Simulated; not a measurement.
## Structure search for HfTa3N2

These are results of DFT PBE, scalar-relativistic, plane waves, PAW, not measurements. All cells share a 420 eV cutoff and Γ-centred k meshes spaced at most about 0.3 Å⁻¹ (about 0.25 or finer for metals, 2π included). No spin polarisation.

Formation energies are uncorrected and refer to the elements' standard structures at the same level (N₂ as a molecule).

Temperature and zero-point effects are left out. Only the structures computed here compete, so a lower one can exist. These runs have no spin–orbit coupling, which can matter for Hf and Ta. A magnetic state wasn't ruled out in cells without spin, among them P6/mmm at 14.3 Å³/atom, R-3m, P6/mmm at 20.6 Å³/atom.

Invented guesses were relaxed alike, and ends that match in structure were merged. ΔE counts from the first row. Coordination counts N atoms around Hf and Ta (those within 1.25 times the shortest such distance or 1.15 times the sum of covalent radii; a plus sign parts nearer from farther groups; the shortest distance is added where it is long for a bond; a slash parts the counts of unlike sites). The ends were matched against large subsets of the Crystallography Open Database and the Materials Project, so a missing match doesn't prove that a structure is unreported.

```csv
#,reached from,type and space group,atoms,Å³/atom,coordination,ΔE (meV/atom),gap on mesh (eV),in databases
1,ScCo3B2 type (P6/mmm),P6/mmm (No. 191),6,14.3,"Hf 6 from 3.4 Å, Ta 4",0,0.00,no match
2,Gd2AlFe3 type (R-3m),R-3m (No. 166),6,20.4,"Hf 6+6 from 3.6 Å, Ta 4",1876,0.00,no match
3,random cell,P6/mmm (No. 191),6,20.6,"Hf 6, Ta 6 from 3.8 Å/12+12 from 6.0 Å",2276,0.00,no match
```

The lowest: Space group P6/mmm (No. 191), hexagonal, a = 5.901 Å, c = 2.851 Å. Around Hf lie 2 Hf at 2.85 Å and 12 Ta at 3.28 Å; Ta is surrounded by 4 N at 2.22 Å, 6 Ta at 2.85–2.95 Å and 4 Hf at 3.28 Å; around N lie 6 Ta at 2.22 Å. Its energy over the elements is −0.39 eV/atom. Whether it is stable depends on the other phases of the system, which aren't compared here. An observed structure of this formula, if there is one, may be missing.

```cif
data_structure
_symmetry_space_group_name_H-M 'P6/mmm'
_symmetry_Int_Tables_number 191
_cell_length_a 5.9015
_cell_length_b 5.9015
_cell_length_c 2.8507
_cell_angle_alpha 90.000
_cell_angle_beta 90.000
_cell_angle_gamma 120.000
_cell_volume 85.98
loop_
_atom_site_label
_atom_site_type_symbol
_atom_site_symmetry_multiplicity
_atom_site_Wyckoff_symbol
_atom_site_fract_x
_atom_site_fract_y
_atom_site_fract_z
_atom_site_occupancy
Hf1 Hf 1 a 0.00000 0.00000 0.00000 1
Ta1 Ta 3 g 0.50000 0.00000 0.50000 1
N1 N 2 c 0.33333 0.66667 0.00000 1
```

The second: Space group R-3m (No. 166), trigonal, a = 5.260 Å, c = 15.311 Å. Hf is surrounded by 6 Ta at 2.97 Å and 6 N at 3.58 Å; Ta has 4 Ta at 2.63 Å, 4 N at 2.71 Å and 2 Hf at 2.97 Å; N has 1 N at 1.31 Å, 6 Ta at 2.71 Å and 3 Hf at 3.58 Å. Counting N atoms around Hf and Ta, the first has Hf 6 from 3.4 Å, Ta 4 and the second has Hf 6+6 from 3.6 Å, Ta 4. The second holds N–N pairs (shortest 1.31 Å); in the first the shortest N–N distance is 2.85 Å. Cells relaxed within their symmetry can be saddle points.

```yaml
crystal:
  lattice:
    - [2.62976, 1.51829, 5.10364]
    - [-2.62976, 1.51829, 5.10364]
    - [0.00000, -3.03659, 5.10364]
  atoms:
    - { symbol: Hf, position: [0.00000, 0.00000, 0.00000] }
    - { symbol: Ta, position: [0.00000, 0.50000, 0.00000] }
    - { symbol: Ta, position: [0.50000, 0.00000, 0.00000] }
    - { symbol: Ta, position: [0.00000, 0.00000, 0.50000] }
    - { symbol: N, position: [0.54277, 0.54277, 0.54277] }
    - { symbol: N, position: [0.45723, 0.45723, 0.45723] }
```

Some types were kept out of the candidates beforehand, so the set may lack a known form.
